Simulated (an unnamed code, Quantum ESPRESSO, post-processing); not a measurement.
# Work function of Be(0001), 4 layers, one monolayer of B on fcc sites, part 5 of 6

How much energy does it take to lift an electron out of Be(0001), 4 layers, one monolayer of B on fcc sites, and how far do the settings matter?

Quantum ESPRESSO 7.5; plane-wave DFT, PBE, GBRV ultrasoft pseudopotentials; geometry and cross-check by the unnamed code with PAW datasets.

So far. Step 8 (SCF with pw.x: PBEsol, GBRV ultrasoft): The upper face goes from 5.190 eV (PBE, GBRV) to 5.221 eV, a change of +0.031 eV. Step 9 (Ground state: LDA, PseudoDojo norm-conserving): The upper face goes from 5.190 eV (PBE, GBRV) to 5.355 eV, a change of +0.165 eV.

### 10. Self-consistent run: LDA, GBRV ultrasoft

Level of this step: plane-wave DFT, LDA, GBRV ultrasoft pseudopotentials (Quantum ESPRESSO 7.5).

File gbrv-lda.in:

```
&control
  prefix = 'gbrv-lda'
  outdir = './out'
  pseudo_dir = './pseudo'
  calculation = 'scf'
  tprnfor = .true.
/
&system
  ibrav = 0
  nat = 5
  ntyp = 2
  ecutwfc = 40
  ecutrho = 200
  occupations = 'smearing'
  smearing = 'mv'
  degauss = 0.02
  assume_isolated = 'esm'
  esm_bc = 'bc1'
/
&electrons
  conv_thr = 1e-07
  mixing_beta = 0.4
  electron_maxstep = 120
  mixing_mode = 'local-TF'
/
ATOMIC_SPECIES
  Be  9.0122  be_lda_v1.4.uspp.F.UPF
  B   10.8100  b_lda_v1.4.uspp.F.UPF
CELL_PARAMETERS angstrom
  2.29000000001942 0.00000000000000 0.00000000000000
  1.14500000000971 1.98319817468318 0.00000000000000
  0.00000000000000 0.00000000000000 24.38264500000000
ATOMIC_POSITIONS crystal
  Be  0.666666666667 0.666666666667 -0.144408749168
  Be  -0.000000000000 -0.000000000000 -0.070823008168
  Be  0.666666666667 0.666666666667 0.002299440707
  Be  -0.000000000000 -0.000000000000 0.078839565701
  B   0.333333333333 0.333333333333 0.144408749168
K_POINTS automatic
  12 12 1 0 0 0
```

On the command line:

```console
OMP_NUM_THREADS=1 mpirun -n 2 pw.x -nk 2 -in gbrv-lda.in > gbrv-lda.out
```

The log of the run:

```text
[banner, memory and clock lines left out]
Program PWSCF v.7.5 starts
[citation notice left out]

[...]
Message from routine setup:
[...]
bravais-lattice index     =            0
     lattice parameter (alat)  =       4.3275  a.u.
     unit-cell volume          =     747.2725 (a.u.)^3
     number of atoms/cell      =            5
     number of atomic types    =            2
     number of electrons       =        19.00
     number of Kohn-Sham states=           14
     kinetic-energy cutoff     =      40.0000  Ry
     charge density cutoff     =     200.0000  Ry
     scf convergence threshold =      1.0E-07
     mixing beta               =       0.4000
     number of iterations used =            8  local-TF  mixing
     Exchange-correlation=  SLA  PZ   NOGX NOGC
                           (   1   1   0   0   0   0   0)

     Effective Screening Medium Method
     Boundary Conditions: Vacuum-Slab-Vacuum
     total charge in unit cell        =   0.0000
     grid points for fit at edges     =        4

[...]
PseudoPot. # 1 for Be read from file:
     ./pseudo/be_lda_v1.4.uspp.F.UPF
     Pseudo is Ultrasoft, Zval =  4.0
     Generated by new atomic code, or converted to UPF format
     Using radial grid of  769 points,  6 beta functions with:
                l(1) =   0
                l(2) =   0
                l(3) =   0
                l(4) =   1
                l(5) =   1
                l(6) =   2
     Q(r) pseudized with 10 coefficients,  rinner =    1.000   1.000   1.000
                                                       1.000   1.000

     PseudoPot. # 2 for B  read from file:
     ./pseudo/b_lda_v1.4.uspp.F.UPF
     Pseudo is Ultrasoft + core correction, Zval =  3.0
     Generated by new atomic code, or converted to UPF format
     Using radial grid of  781 points,  4 beta functions with:
                l(1) =   0
                l(2) =   0
                l(3) =   1
                l(4) =   1
     Q(r) pseudized with  8 coefficients,  rinner =    1.100   1.100   1.100

     atomic species   valence    mass     pseudopotential
     Be                4.00     9.01220     Be( 1.00)
     B                 3.00    10.81000     B ( 1.00)

      6 Sym. Ops. (no inversion) found

[...]
number of k points=    19  Marzari-Vanderbilt smearing, width (Ry)=  0.0200
[...]
Dense  grid:    35667 G-vectors     FFT dimensions: (  20,  20, 216)

     Smooth grid:    25427 G-vectors     FFT dimensions: (  18,  18, 192)

     Initial potential from superposition of free atoms

     starting charge      18.9991, renormalised to      19.0000

     negative rho (up, down):  7.219E-05 0.000E+00
     Starting wfcs are   24 randomized atomic wfcs

     Self-consistent Calculation

     iteration #  1     ecut=    40.00 Ry     beta= 0.40
     Davidson diagonalization with overlap
     ethr =  1.00E-02,  avg # of iterations =  3.1

     negative rho (up, down):  8.302E-06 0.000E+00

     total energy              =    -118.09997998 Ry
     estimated scf accuracy    <       0.44992410 Ry

     iteration #  2     ecut=    40.00 Ry     beta= 0.40
[...]
negative rho (up, down):  1.161E-07 0.000E+00

[...]
total energy              =    -118.09517364 Ry
     estimated scf accuracy    <       0.25548228 Ry

     iteration #  3     ecut=    40.00 Ry     beta= 0.40
[...]
total energy              =    -118.12415561 Ry
     estimated scf accuracy    <       0.01510465 Ry

     iteration #  4     ecut=    40.00 Ry     beta= 0.40
[...]
c_bands:  1 eigenvalues not converged
     c_bands:  1 eigenvalues not converged
[...]
negative rho (up, down):  1.838E-07 0.000E+00

[...]
total energy              =    -118.16036012 Ry
     estimated scf accuracy    <       0.02616543 Ry

     iteration #  5     ecut=    40.00 Ry     beta= 0.40
[...]
c_bands:  1 eigenvalues not converged
[...]
negative rho (up, down):  9.220E-08 0.000E+00

[...]
total energy              =    -118.15026925 Ry
     estimated scf accuracy    <       0.03767344 Ry

     iteration #  6     ecut=    40.00 Ry     beta= 0.40
[...]
c_bands:  2 eigenvalues not converged
     c_bands:  2 eigenvalues not converged
[...]
negative rho (up, down):  9.297E-08 0.000E+00

[...]
total energy              =    -118.15177350 Ry
     estimated scf accuracy    <       0.01837331 Ry

[...]
iteration # 23     ecut=    40.00 Ry     beta= 0.40
[...]
negative rho (up, down):  1.548E-04 0.000E+00

[...]
total energy              =    -118.14610750 Ry
     estimated scf accuracy    <       0.00000065 Ry

     iteration # 24     ecut=    40.00 Ry     beta= 0.40
[...]
negative rho (up, down):  1.076E-04 0.000E+00

[...]
total energy              =    -118.14609520 Ry
     estimated scf accuracy    <       0.00000050 Ry

     iteration # 25     ecut=    40.00 Ry     beta= 0.40
[...]
negative rho (up, down):  7.874E-05 0.000E+00

[...]
total energy              =    -118.14608290 Ry
     estimated scf accuracy    <       0.00000016 Ry

     iteration # 26     ecut=    40.00 Ry     beta= 0.40
[...]
c_bands:  1 eigenvalues not converged
[...]
negative rho (up, down):  7.171E-05 0.000E+00

[...]
End of self-consistent calculation

          k = 0.0000 0.0000 0.0000 (  3291 PWs)   bands (ev):

  -103.5675-103.3487-103.0976-103.0729 -17.7924 -15.3532 -13.8580 -11.8419
    -9.5311  -7.8757  -2.3333  -0.7822  -0.3537   0.4059

          k = 0.0000 0.0962 0.0000 (  3259 PWs)   bands (ev):

  -103.5665-103.3477-103.0964-103.0720 -17.5855 -15.1579 -13.6585 -11.6379
    -9.3132  -7.6444  -2.2167  -0.5501  -0.1011   0.6535

[...]
the Fermi energy is    -5.3449 ev

!    total energy              =    -118.14606537 Ry
     estimated scf accuracy    <       0.00000004 Ry
     smearing contrib. (-TS)   =       0.00044856 Ry
     internal energy E=F+TS    =    -118.14651393 Ry

     The total energy is F=E-TS. E is the sum of the following terms:
     one-electron contribution =    1449.79270469 Ry
     hartree contribution      =    -745.31183745 Ry
     xc contribution           =     -21.97241290 Ry
     ewald contribution        =    -800.65496826 Ry

     convergence has been achieved in  26 iterations

     negative rho (up, down):  7.171E-05 0.000E+00

     Forces acting on atoms (cartesian axes, Ry/au):

     atom    1 type  1   force =     0.00000000    0.00000000    0.00472753
     atom    2 type  1   force =     0.00000000    0.00000000    0.00174615
     atom    3 type  1   force =     0.00000000    0.00000000   -0.00135428
     atom    4 type  1   force =     0.00000000    0.00000000    0.00353220
     atom    5 type  2   force =     0.00000000    0.00000000   -0.00863706

     Total force =     0.010691     Total SCF correction =     0.000095

[...]
```

Read from the output:

| Quantity | Value |
| --- | --- |
| free energy | -1607.4591 eV |
| Fermi energy | -5.345 eV |
| vacuum line at the lower end of the cell, over the Fermi level | 5.322 eV |
| vacuum line at the upper end of the cell, over the Fermi level | 5.368 eV |

Electrostatic potential energy of an electron; zero at the Fermi level. Potential energy, planar mean against z:

| z (Å) | potential energy, planar mean (eV) |
| --- | --- |
| -12.0 | 5.32 |
| -11.5 | 5.32 |
| -11.0 | 5.32 |
| -10.5 | 5.32 |
| -10.0 | 5.32 |
| -9.5 | 5.32 |
| -9.0 | 5.32 |
| -8.5 | 5.32 |
| -8.0 | 5.32 |
| -7.5 | 5.32 |
| -7.0 | 5.32 |
| -6.5 | 5.31 |
| -6.0 | 5.26 |
| -5.5 | 5.08 |
| -5.0 | 4.39 |
| -4.5 | 2.08 |
| -4.0 | -4.44 |
| -3.5 | -7.93 |
| -3.0 | -4.12 |
| -2.5 | -1.40 |
| -2.0 | -7.46 |
| -1.5 | -7.79 |
| -1.0 | -1.90 |
| -0.5 | -4.01 |
| 0.0 | -8.55 |
| 0.5 | -5.66 |
| 1.0 | -0.999 |
| 1.5 | -6.29 |
| 2.0 | -8.74 |
| 2.5 | -4.19 |
| 3.0 | -5.79 |
| 3.5 | -16.2 |
| 4.0 | -5.64 |
| 4.5 | 2.53 |
| 5.0 | 4.72 |
| 5.5 | 5.23 |
| 6.0 | 5.34 |
| 6.5 | 5.36 |
| 7.0 | 5.37 |
| 7.5 | 5.37 |
| 8.0 | 5.37 |
| 8.5 | 5.37 |
| 9.0 | 5.37 |
| 9.5 | 5.37 |
| 10.0 | 5.37 |
| 10.5 | 5.37 |
| 11.0 | 5.37 |
| 11.5 | 5.37 |
| 12.0 | 5.37 |

The upper face goes from 5.190 eV (PBE, GBRV) to 5.368 eV, a change of +0.177 eV.

### 11. All levels side by side

All levels:

| level | upper face (eV) | lower face (eV) | dipole (e Å) | CPU time (s) |
| --- | --- | --- | --- | --- |
| QE PBE GBRV, sawtooth | 5.177 | 5.144 | -8.12e-4 | - |
| QE PBE GBRV, ESM bc1 | 5.19 | 5.148 | - | - |
| QE PBEsol GBRV ultrasoft, ESM bc1 | 5.221 | 5.195 | - | - |
| QE LDA PseudoDojo norm-conserving, ESM bc1 | 5.355 | 5.324 | - | - |
| QE LDA GBRV ultrasoft, ESM bc1 | 5.368 | 5.322 | - | - |
| unnamed-code PBE PAW, sawtooth (time of the whole relaxation) | 5.18 | 5.136 | -0.001123 | 13.46 |

The times are CPU seconds on a shared host.

(Part 5 of 6 ends here.)

[Logs are printed without paths, hosts, clocks, repeated set-up lines and the standing remarks that a program may print on its own settings, such as how far it seeks lower states.]

[Hosts, paths, dates, database ids (printed as entryN), source tags and the programs' standing remarks are cut or masked in the printed files.]

[Maps of the electrostatic potential energy from the unnamed code leave out the sawtooth potential of an applied field or a dipole correction, so their vacuum need not be flat; planar profiles and work functions include it.]
